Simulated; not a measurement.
**NiS2: the band gap up the ladder of functionals**

The task here is to estimate one member of a computed series from the others.

Code: an electronic-structure code. PAW datasets, plane waves. Spin-unpolarised throughout. Whether this structure exists isn't addressed.

## The structure to begin with

The cell was relaxed beforehand with r2SCAN.

The sheet's in-plane cell has a = 3.505 Å, b = 3.505 Å (γ = 120.0°), and its outermost atoms lie 2.11 Å apart along the normal. Around Ni lie 6 S at 2.28 Å; around S lie 1 S at 2.11 Å and 3 Ni at 2.28 Å.

Structure file:

```xyz
3
Lattice="3.5051 0.0000 0.0000 -1.7526 3.0355 0.0000 0.0000 0.0000 29.7167" Properties=species:S:1:pos:R:3 pbc="T T F"
Ni    0.0000    2.0237    9.0000
S     1.7526    1.0118   10.0571
S     1.7526    1.0118    7.9429
```
The sheet repeats along a and b alone.

Set-up of the first run:

File input.yaml:

```yaml
crystal:
  lattice:
    - [3.5051441995, 0.0, 0.0]
    - [-1.7525720998, 3.0355439207, 0.0]
    - [0.0, 0.0, 29.7167319184]
  atoms:
    - { symbol: Ni, position: [0.3333333333, 0.6666666667, 0.3028596827] }
    - { symbol: S, position: [0.6666666667, 0.3333333333, 0.3384335358] }
    - { symbol: S, position: [0.6666666667, 0.3333333333, 0.2672858296] }
  periodic: [true, true, false]
kpoints:
  mp_grid: { grid: [12, 12, 1] }
  band_path:
    path:
      - [0, 0, 0]
      - [0.5, 0, 0]
      - [0.3333333333333, 0.3333333333333, 0]
      - [0, 0, 0]
    npoints: 10
hamiltonian:
  xc: pbe
scf:
  occupations: { method: fermi_dirac, width: 0.02 }
  n_extra_bands: 4
output:
  forces: true
  stress: true
  eigenvalues: true
```

Run with:

```console
$ dft run input.yaml --threads 2 --pin off --max-ram 29491MiB --backend cpu --events-out ev --progress --plain --runs-dir out
```

Steps of the session up to this table: PBE bands along the symmetry lines; r2SCAN; Single point with HSE06; PBE0 at the same geometry; LDA.

One of the session's tables, all rows but one given; the rest of the session is left out.

```
 level  gap (eV)
   PBE     -0.14
r2SCAN     -0.10
 HSE06      0.00
  PBE0      0.00
   LDA         ?
```

**Question.** Estimate the row for LDA.

**Answer.** gap (eV): -0.16. In the column «gap (eV)» it is the lowest.

Meshes: PBE 12×12×1, r2SCAN 12×12×1, HSE06 6×6×1, PBE0 6×6×1, LDA 12×12×1.

In words: No level opens a gap.

Limits of these values: Warnings in the runs' records: xc potential rough in thin density, stress exchange threshold loose, stress scf threshold loose, filled band counts differ across k points.

Wall-clock times with 3 atoms in the input: LDA single point, 6.5 s on 2 threads; PBE band structure, 8.6 s on 2 threads; r2SCAN single point, 18 s on 2 threads; HSE06 single point, 29 s on one NVIDIA H100 GPU, with 2 threads; PBE0 single point, 50 s on one NVIDIA H100 GPU, with 2 threads. They ran on 2 threads of AMD EPYC 7R13 (Zen 3), plus one NVIDIA H100 GPU for 2 of the runs. Each time covers all that its run computed. The hosts were shared, so the times are rough. The program was a development build.
